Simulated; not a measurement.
Single point with PBE, no spin polarisation. Cutoff 420 eV, PAW datasets, 4×4×4 Γ-centred k mesh, fermi-dirac filling (width 0.1 eV).

Computed maps in the lattice plane spanned by b (left to right, 5.47 Å, 17 points from zero) and c (bottom to top, 5.44 Å, 16 points from zero), 90° apart, at height 0.513 along a. The fields are smooth PAW ones with compensation charges, not the true ones near nuclei.

Valence density. Digits on a logarithmic scale: 0 up to 0.03 e/Å³, each further digit a factor of 1.6, 9 from 1.3 e/Å³ up:
```
23345688668863101
01123578888753100
11112467887642111
33222346666532223
65543356787543345
88754469999854567
88875589999965688
47876589999976787
67876579999965788
89877667998655688
88999865665433467
78999975554322345
68908986665432124
68989988887642113
57999888888753113
35677788558864112
```

Problem. The cell is CsCdBr$_{3}$Cl. Which atoms lie within 0.2 Å of this plane, and where (fractions of b and c)?

Solution. Cd at (0.52, 0.52), Br at (0.01, 0.48), Br at (0.50, 0.98), Cl at (0.19, 0.18). The whole cell:
```yaml
crystal:
  lattice:
    - [5.42809, -0.02430, 0.03613]
    - [-0.02430, 5.47324, -0.01456]
    - [0.03613, -0.01456, 5.44282]
  atoms:
    - { symbol: Cs, position: [0.99030, 0.00256, 0.98893] }
    - { symbol: Cd, position: [0.51347, 0.51610, 0.51861] }
    - { symbol: Br, position: [0.99224, 0.52305, 0.51307] }
    - { symbol: Br, position: [0.50126, 0.00562, 0.47923] }
    - { symbol: Br, position: [0.50869, 0.50277, 0.97662] }
    - { symbol: Cl, position: [0.50699, 0.19090, 0.18042] }
```

Origin: a cell with a point defect, so it need not be a known compound. Caveats: odd electron count without spin polarisation, so a magnetic state may lie lower; atoms or cell far from equilibrium.

Time and hardware: the run behind this (6 atoms in its input) took 25 s of wall time on 2 threads (processor not recorded). Launch command: `dft run input.yaml --threads 2 --pin off --max-ram 2560MiB --backend cpu --events-out ev --progress --plain --runs-dir out`. The program was a development build.
